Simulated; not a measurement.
# Calculated with an electronic-structure code: GdCu$_{2}$Si$_{2}$, single run

The command:

```bash
dft run input.yaml --threads 1 --pin off --max-ram 2560MiB --backend cpu --events-out ev --progress --plain --runs-dir out
```

Input:

```yaml
crystal:
  lattice:
    - [-0.10441, 3.996441, -0.021746]
    - [3.975016, -0.10441, -0.036382]
    - [1.981652, 1.973719, -5.066183]
  atoms:
    - { symbol: Cu, position: [0.754002, 0.239104, 0.523295] }
    - { symbol: Cu, position: [0.254545, 0.75919, 0.504446] }
    - { symbol: Si, position: [0.38999, 0.398702, 0.248698] }
    - { symbol: Si, position: [0.628599, 0.652785, 0.721251] }
    - { symbol: Gd, position: [0.01465, 0.998196, 0.981365], spin: 7.0 }
kpoints:
  mp_grid: { grid: [5, 5, 4], shift: [0.5, 0.0, 0.5] }
magnetization:
  spin_polarized: true
scf:
  occupations: { method: fermi_dirac }
  mixing: { algorithm: anderson, beta: 0.95, ndim: 1, preconditioner: none }
  max_iter: 80
hamiltonian:
  pseudopotentials: { kind: paw }
  xc: pbe
  hubbard:
    projectors: all-electron-ortho-atomic
    sites:
      - { species: Cu, l: d, u_eff: 5.35 }
      - { species: Gd, l: f, u_eff: 5.7 }
basis:
  ecutwfc: 420
output:
  forces: true
  stress: true
  eigenvalues: true
```

Origin of the cell: a strained cell with displaced atoms, so it need not be a known compound.

The smearing width isn't typed, so it takes its default of 0.1 eV.

Output (shortened):

```
Cu: projections on atomic orbitals take those of the free atom [Ne] 3s2 3p6 3d10 4s1, of charge +0.00 (hamiltonian.pseudopotentials.projection_atoms); the dataset's partial waves leave at mos […]
Si: projections on atomic orbitals take those of the free atom [Ne] 3s2 3p2, of charge +0.00 (hamiltonian.pseudopotentials.projection_atoms); the dataset's partial waves leave at most 6.1e-8 […]
Gd: projections on atomic orbitals take those of the free atom [Kr 4d10] 4f7 5s2 5p6 5d1 6s2, of charge +0.00 (hamiltonian.pseudopotentials.projection_atoms); the dataset's partial waves leav […]
Pseudopotentials: kind: paw
Pseudopotential: Cu, paw, valence charge 19, recommended cutoff 420 eV (normal), Cu.paw
Pseudopotential: Si, paw, valence charge 4, recommended cutoff 420 eV (normal), Si.paw
Pseudopotential: Gd, paw, valence charge 18, recommended cutoff 420 eV (normal), Gd.paw
Functional definition: PBE
  exchange = pbe_x(kappa = kappa, mu = beta*pi^2/3)
  correlation = pbe_c(beta = beta)
Crystal: 5 atoms, lattice volume = 79.955 Å³
Basis set: ecut = 420 eV, 1577 PW (Γ), exchange–correlation on 54×54×80 points (8 copies of the dense FFT grid, shifted against one another)
[… 12 lines left out …]
Initial density: superposition of atomic densities (chi_scale 0.1, normalization cell, long waves kept (reshape's long-wave potential 0.00 eV rms))
Starting moments: Σ|m| = 7 μB on 1 of 5 sites
Functional: x = pbe(κ = 0.804, μ = 0.219515), c = pbe(β = 0.066725)
SCF iter   1: F=—  HF=-23863.612122 eV  Δρ=1.78e-1  dr2=8.36e1  dr2_m=1.84e-1  M=7.038 μB ∫|m|=7.199 μB
SCF iter   2: F=—  HF=-24038.881304 eV  Δρ=3.65e-1  dr2=4.31e2  dr2_m=2.19e-2  M=6.973 μB ∫|m|=6.997 μB  defer=101
SCF iter   3: F=—  HF=-25285.990945 eV  Δρ=1.14e0  dr2=5.32e3  dr2_m=1.85e0  M=5.641 μB ∫|m|=5.800 μB  defer=293
SCF iter   4: F=—  HF=-31483.023166 eV  Δρ=1.90e0  dr2=1.51e4  dr2_m=6.33e1  M=0.015 μB ∫|m|=0.019 μB  defer=728
[… 8 lines left out …]
SCF iter  13: F=—  HF=-37877.694401 eV  Δρ=2.85e0  dr2=3.78e4  dr2_m=2.71e-3  M=-0.083 μB ∫|m|=0.127 μB  defer=821
SCF iter  14: F=—  HF=-52282.844994 eV  Δρ=2.85e0  dr2=3.78e4  dr2_m=2.64e-3  M=0.000 μB ∫|m|=0.005 μB  defer=1096
SCF iter  15: F=—  HF=-37874.647166 eV  Δρ=2.85e0  dr2=3.78e4  dr2_m=1.61e-2  M=0.150 μB ∫|m|=0.237 μB  defer=830
SCF iter  16: F=—  HF=-52275.120026 eV  Δρ=2.85e0  dr2=3.78e4  dr2_m=1.45e-2  M=0.000 μB ∫|m|=0.006 μB  defer=1089
```

What is wrong with this input?

It holds mixing far too strong: `scf.mixing` typed as { algorithm: anderson, beta: 0.95, ndim: 1, preconditioner: none }. The run was cut off at its time limit.

Time: 680 s of wall time on 1 CPU thread(s) of a shared host, from the program's own first density.
